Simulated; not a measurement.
# NaTiS2: the cost of one run

Computed with an electronic-structure code (DFT PBE, scalar-relativistic, plane waves, PAW, unless a step's input says otherwise).

## Step 1: Starting point

Symmetry: R-3m, No. 166, trigonal system. The conventional cell has a = 3.469 Å, b = 3.469 Å, c = 20.580 Å, α = 90.00°, β = 90.00°, γ = 120.00°. Na (site symmetry -3m) is surrounded by 6 S at 2.98 Å. Around Ti (site symmetry -3m) lie 6 S at 2.35 Å. S (site symmetry 3m) is surrounded by 3 Ti at 2.35 Å and 3 Na at 2.98 Å.

Coordinates:

```
Na Ti S
1.0
     1.73450    1.00141    6.86000
    -1.73450    1.00141    6.86000
     0.00000   -2.00283    6.86000
Na Ti S
1 1 2
Direct
  0.50000 0.50000 0.50000
  0.00000 0.00000 0.00000
  0.27400 0.27400 0.27400
  0.72600 0.72600 0.72600
```

This is candidate A: structure reported for this formula (R-3m, No. 166).

(A quick probe on a coarse mesh, which set the mesh and smearing, is not shown.)

## Step 3: A loose first relaxation (candidate A)

File input.yaml:

```yaml
crystal:
  lattice:
    - [1.7344995398, 1.0014137762, 6.86]
    - [-1.7344995398, 1.0014137762, 6.86]
    - [0.0, -2.0028275524, 6.86]
  atoms:
    - { symbol: Na, position: [0.5, 0.5, 0.5] }
    - { symbol: Ti, position: [0.0, 0.0, 0.0], spin: 0.41 }
    - { symbol: S, position: [0.274, 0.274, 0.274] }
    - { symbol: S, position: [0.726, 0.726, 0.726] }
basis:
  ecutwfc: 420
kpoints:
  mp_grid: { grid: [6, 6, 6] }
hamiltonian:
  xc: pbe
scf:
  occupations: { method: gaussian, width: 0.1 }
  lower_state_search: "off"
output:
  forces: true
  stress: true
  eigenvalues: true
  populations: true
magnetization:
  spin_polarized: true
relax:
  adjacent_minimum: "off"
  f_tol: 0.04
  max_steps: 70
  cell: { stress_tol: 0.4 }
```

Command:

```sh
> dft run input.yaml --threads 1 --pin off --max-ram 2560MiB --backend cpu --events-out ev --progress --plain --runs-dir out
```

**Question.** How long does this run take on 1 thread of Arm Neoverse V2, shared host, and how much memory does it need?

About 38 s, with a peak of 0.4 GiB.
